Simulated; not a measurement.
## Structure relaxation of Rb₂CaH₄

All numbers below come from an electronic-structure code, DFT PBE, scalar-relativistic, plane waves, PAW. Cutoff 420 eV, Γ-centred k mesh, Gaussian smearing, no spin polarisation in the final step.

Rb₂CaH₄ was placed on the sites of a reported K2PdBr4 cell (P4/mmm, No. 123), with Ca in place of Pd, Rb in place of K, H in place of Br, at a guessed volume.

```
Rb Ca H
1.0
     6.51498    0.00000    0.00000
     0.00000    6.51498    0.00000
     0.00000    0.00000    3.78904
Rb Ca H
2 1 4
Cartesian
  3.2575 0.0000 1.8945
  0.0000 3.2575 1.8945
  0.0000 0.0000 0.0000
  1.5195 1.5195 0.0000
  4.9955 1.5195 0.0000
  4.9955 4.9955 0.0000
  1.5195 4.9955 0.0000
```

Cell and atoms relax at zero pressure; the relaxation can't lower the symmetry of the start.

Formation energies are uncorrected and refer to the elements' standard structures at the same level (H₂ as a molecule).

Question: Describe the relaxed structure.

Answer: It keeps P4/mmm (No. 123). Conventional cell: a = 7.124 Å, c = 3.913 Å. Rb has 8 H at 3.21 Å, 2 Rb at 3.91 Å and 4 Ca at 4.06 Å; around Ca lie 4 H at 2.16 Å; H has 1 Ca at 2.16 Å.

```
Rb Ca H
1.0
     7.12411    0.00000    0.00000
     0.00000    7.12411    0.00000
     0.00000    0.00000    3.91269
Rb Ca H
2 1 4
Direct
  0.50000 0.00000 0.50000
  0.00000 0.50000 0.50000
  0.00000 0.00000 0.00000
  0.21487 0.21487 0.00000
  0.78513 0.21487 0.00000
  0.78513 0.78513 0.00000
  0.21487 0.78513 0.00000
```

Question: What are its volume, energy, density and gap?

Answer: The volume per atom is 28.37 Å³ and the density is 1.80 g/cm³. The energy over the elements is -0.092 eV/atom and the gap on the 4×4×8 mesh is 1.97 eV.

The final run used a 4×4×8 mesh on its 7-atom cell and 0.02 eV smearing. Symmetry constrained the relaxation, so the result can be a saddle point. The steps took of the order of 60 core-seconds in all.

Cost: 3 runs of about 1 core-minutes in all, on Arm Neoverse V2 (shared hosts).